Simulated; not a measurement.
**ZnSe: one candidate of a structure search**

The task: take a trial cell of ZnSe to zero force and stress.

Method: DFT PBE, scalar-relativistic, plane waves, PAW.

### Step 1. The structure to begin with

The structure is hexagonal, space group P6_422 (No. 181). The conventional cell has a = 3.772 Å, b = 3.772 Å, c = 8.480 Å, α = 90.00°, β = 90.00°, γ = 120.00°. Around Zn (site symmetry 222) lie 4 Se at 2.36 Å. Around Se (site symmetry 222) lie 4 Zn at 2.36 Å.

Coordinates:

```xyz
6
Lattice="3.7725 0.0000 0.0000 -1.8862 3.2671 0.0000 0.0000 0.0000 8.4800" Properties=species:S:1:pos:R:3 pbc="T T T"
Zn   -0.9431    1.6335    2.8267
Zn    1.8862    0.0000    0.0000
Zn    0.9431    1.6335    5.6533
Se    0.9431    1.6335    1.4133
Se   -0.9431    1.6335    7.0667
Se    1.8862    0.0000    4.2400
```

The cell is invented: 4-connected net, two elements alternating (P6_422, No. 181). Its size is a rough estimate.

### Step 2. A first look at the guess

File input.yaml:

```yaml
crystal:
  lattice:
    - [3.77249775, 0.0, 0.0]
    - [-1.88624887, 3.26707888, 0.0]
    - [0.0, 0.0, 8.48000653]
  atoms:
    - { symbol: Zn, position: [0.0, 0.5, 0.33333333] }
    - { symbol: Zn, position: [0.5, 0.0, 0.0] }
    - { symbol: Zn, position: [0.5, 0.5, 0.66666667] }
    - { symbol: Se, position: [0.5, 0.5, 0.16666667] }
    - { symbol: Se, position: [0.0, 0.5, 0.83333333] }
    - { symbol: Se, position: [0.5, 0.0, 0.5] }
basis:
  ecutwfc: 420
kpoints:
  mp_grid: { grid: [6, 6, 2] }
hamiltonian:
  xc: pbe
scf:
  occupations: { method: gaussian, width: 0.1 }
  lower_state_search: "off"
output:
  forces: true
  stress: true
  eigenvalues: true
```

Run with:

```
> dft run input.yaml --threads 1 --pin off --max-ram 2560MiB --backend cpu --events-out ev --progress --plain --runs-dir out
```

Standard output:

```text
Warning: RAYON_NUM_THREADS=1 ignored (pool sized by the plan → 1); use --threads N
Engine: dft, x86_64-unknown-linux-gnu
Pseudopotentials: kind: paw
Pseudopotential: Zn, paw, valence charge 12, recommended cutoff 420 eV (normal), Zn.paw
Pseudopotential: Se, paw, valence charge 16, recommended cutoff 420 eV (normal), Se.paw
Functional definition: PBE
  parameter kappa = 0.804
  parameter beta = 0.06672455060314922
  exchange = pbe_x(kappa = kappa, mu = beta*pi^2/3)
  correlation = pbe_c(beta = beta)
Crystal: 6 atoms, lattice volume = 104.516 Å³
Basis set: ecut = 420 eV, 2033 PW (Γ), exchange–correlation on 54×54×120 points (8 copies of the dense FFT grid, shifted against one another)
Bands: 51, of which v1, the nominal top of the filled ones, is band 42 counted from 1 (41 counted from 0)
Symmetry: 12 space group operations
Space group: P6422 (ITA 181), of the structure as read, at distance tolerance 4.7e-5 Å
k-points: 14 of 72
Non-local potential: Zn, projectors of the file, l = 0: 2, l = 1: 2, l = 2: 3, l = 3: 1
Non-local potential: Se, projectors of the file, l = 0: 2, l = 1: 2, l = 2: 3, l = 3: 1
PAW form: soft (Blöchl's): semilocal exchange-correlation on the pseudo side does not see the compensation charge
PAW one-centre angular grid: Zn, 590 points (default); XC on 64 Gauss nodes
PAW one-centre angular grid: Se, 590 points (default); XC on 64 Gauss nodes
Initial density: superposition of atomic densities (neutral atoms: chi_scale 0, normalization atom), corrected by the library's trained network
Initial wavefunctions: pseudopotential atomic-orbital guess
Functional: x = pbe(κ = 0.804, μ = 0.2195149727645171), c = pbe(β = 0.06672455060314922)
SCF iter   1: F=—  HF=-26366.375152 eV  |F-HF|=—  |Δ(HF+E_count)|=         —  Δρ=1.98e-3  dr2=2.97e-3  ethr=1.77e-3  ⟨swp⟩=7.9  Hψ=3058  notcnv=0
preconditioner: auto → Resta (q_TF=auto, 2.631 Å⁻¹)  ε∞=6.0  [insulator: Δε(μ)=1.380 eV  Ē_g=11.906 eV  σ=0.100 eV  W_gap=1.00  n_scr=36 (ndim 8)  ℏωp=26.7 eV  f_vac=0.000  D(μ)=0.00/eV (n_scr^D=0)  ε∞_Penn≈6.0]
SCF iter   2: F=—  HF=-26366.374440 eV  |F-HF|=—  |Δ(HF+E_count)|=   7.12e-4  Δρ=1.10e-3  dr2=1.26e-3  ethr=3.54e-6  ⟨swp⟩=2.0  Hψ=1238  notcnv=0
SCF iter   3: F=—  HF=-26366.374567 eV  |F-HF|=—  |Δ(HF+E_count)|=   1.27e-4  Δρ=8.18e-4  dr2=4.10e-4  ethr=1.50e-6  ⟨swp⟩=2.0  Hψ=1092  notcnv=0
automatic band count: iteration 3 solves 50 bands in place of 51: the levels show a gap, and the empty bands left out lie too high to hold charge; the band table lists the bands solved (type scf.n_extra_bands for more)
SCF iter   4: F=—  HF=-26366.374341 eV  |F-HF|=—  |Δ(HF+E_count)|=   2.26e-4  Δρ=1.70e-4  dr2=1.83e-5  ethr=4.88e-7  ⟨swp⟩=2.0  Hψ=1023  notcnv=0
SCF iter   5: F=—  HF=-26366.374333 eV  |F-HF|=—  |Δ(HF+E_count)|=   8.01e-6  Δρ=9.77e-5  dr2=1.19e-5  ethr=2.17e-8  ⟨swp⟩=2.3  Hψ=1265  notcnv=0
SCF iter   6: F=—  HF=-26366.374326 eV  |F-HF|=—  |Δ(HF+E_count)|=   7.15e-6  Δρ=3.86e-5  dr2=2.09e-6  ethr=1.42e-8  ⟨swp⟩=2.0  Hψ=1260  notcnv=0
SCF iter   7: F=-26366.374326 eV  HF=-26366.374326 eV  |F-HF|=1.88e-8  |Δ(HF+E_count)|=   2.60e-8  Δρ=7.55e-6  dr2=8.02e-8  ethr=1.19e-10  ⟨swp⟩=7.0  Hψ=3706  notcnv=0
SCF 1 converged in 7 iterations: F = -26366.374326 eV  dr2 = 8.02e-8
SCF converged after 7 iterations
Free energy (F): -26366.374326 eV
Harris-Foulkes:  -26366.374326 eV  (|F-HF|=1.88e-8)
Internal energy: -26366.374326 eV  (E = F + TS)
E sigma→0 (E₀):  -26366.374326 eV
Fermi energy:    11.790302 eV
--- Per-component energies (eV) ---
  E_band       = -855.115440
  E_kinetic    = 764.562352
  E_local      = -11434.818419  (includes V_loc(G=0)·N_el)
  E_nonlocal   = 51.728941
  E_hartree    = 5374.573845
  E_xc         = -732.358068
  E_vxc        = -461.460811  (∫ρ·V_xc dr)
  E_paw        = -11212.598780  (= ΣΔE_a)
  E_vpaw       = -524.284031  (= ΣTr[D̂ρ^β])
  E_aug_tail   = -0.002890  (compensation charges beyond the density's cutoff)
  E_ewald      = -9177.461306
  E_smearing   = -0.000000  (= −TS)
  E_closure    = 0.000000  (closes the sum)
  Σ components = -26366.374326   (vs F -26366.374326, Δ=0.00e0)
--- Forces (eV/Å), atoms counted from 1 ---
  atom   1  Zn     0.00000000     0.00000000     0.00000000
  atom   2  Zn     0.00000000     0.00000000     0.00000000
  atom   3  Zn     0.00000000     0.00000000     0.00000000
  atom   4  Se     0.00000000    -0.00000000    -0.00000000
  atom   5  Se    -0.00000000     0.00000000     0.00000000
  atom   6  Se    -0.00000000     0.00000000    -0.00000000
  max |Σ_I F_I| component: 1.85e-17 eV/Å
--- Stress (GPa, compression-positive) ---
       18.885915      -0.000000       0.000000
       -0.000000      18.885915       0.000000
        0.000000       0.000000      21.532806
  P = ⅓ Tr σ = 19.7682 GPa (197.682 kbar)
--- Band table (eV; the first three rows and the last of 14) ---
  k-point 0: bands = ["-36.4849", "-36.4849", "-36.4828", "-36.4781", "-36.4781", "-36.4780", "-36.4562", "-36.4562", "-36.4560", "-36.4327", "-36.4317", "-36.4317", "-36.4278", "-36.4267", "-36.4267", "-4.0458", "-2.7476", "-2.7476", "3.3187", "3.3187", "3.3873", "3.3873", "3.6798", "3.8394", "3.8784", "3.8910", "3.8910", "3.8927", "3.8927", "3.9228", "3.9472", "4.0220", "4.0220", "6.1356", "6.1356", "8.2115", "10.0530", "10.0530", "10.2195", "10.2195", "10.3935", "11.0982", "12.4823", "14.1974", "14.1974", "16.8066", "16.8066", "17.1328", "17.1328", "18.1381"]
  k-point 1: bands = ["-36.4856", "-36.4835", "-36.4835", "-36.4781", "-36.4780", "-36.4780", "-36.4563", "-36.4560", "-36.4560", "-36.4324", "-36.4324", "-36.4314", "-36.4275", "-36.4275", "-36.4264", "-3.6782", "-3.6782", "-2.0953", "2.8721", "3.2680", "3.6331", "3.6331", "3.6786", "3.6786", "3.8688", "3.8688", "3.8796", "3.8796", "3.8968", "3.9716", "3.9716", "4.0218", "4.0588", "5.0547", "8.7346", "8.7346", "8.8357", "8.8357", "10.0349", "10.2319", "10.2319", "11.0655", "13.9413", "14.0525", "14.0525", "16.2374", "17.1038", "17.2707", "18.3096", "18.3096"]
  k-point 2: bands = ["-36.4850", "-36.4848", "-36.4830", "-36.4780", "-36.4779", "-36.4779", "-36.4561", "-36.4561", "-36.4559", "-36.4327", "-36.4318", "-36.4317", "-36.4277", "-36.4268", "-36.4266", "-3.8026", "-2.6070", "-2.6011", "3.2771", "3.3377", "3.4424", "3.4905", "3.6749", "3.7902", "3.8319", "3.8433", "3.8716", "3.8968", "3.9532", "3.9686", "3.9931", "4.0554", "4.0557", "5.8979", "6.2505", "7.7215", "8.3657", "9.0551", "9.4344", "9.7681", "9.9182", "10.9185", "13.8807", "14.8413", "15.5956", "15.6986", "16.1167", "16.5998", "17.0163", "17.7894"]
  k-point 13: bands = ["-36.4849", "-36.4849", "-36.4836", "-36.4776", "-36.4776", "-36.4774", "-36.4557", "-36.4557", "-36.4557", "-36.4326", "-36.4320", "-36.4320", "-36.4270", "-36.4265", "-36.4265", "-2.4357", "-2.1756", "-2.1756", "2.9148", "3.5746", "3.5746", "3.6774", "3.6848", "3.6848", "3.7430", "3.8710", "3.8710", "3.9913", "3.9913", "4.0509", "4.1981", "4.2640", "4.2640", "4.9575", "5.7708", "5.7708", "6.9085", "6.9085", "7.4184", "7.4184", "8.6614", "9.9111", "14.5468", "15.2759", "15.2759", "16.1032", "16.6932", "16.6932", "17.7624", "18.9489"]
```

Wall time 16 s (1 thread of Intel Xeon at 2.50GHz (Skylake/Cascade Lake), shared host); peak memory 0.38 GiB.

Read-out: pressure 19.8 GPa, largest force 0.00 eV/Å, gap on this mesh 1.38 eV. A cheap, loose relaxation comes first.

[end of part 1 of 3]
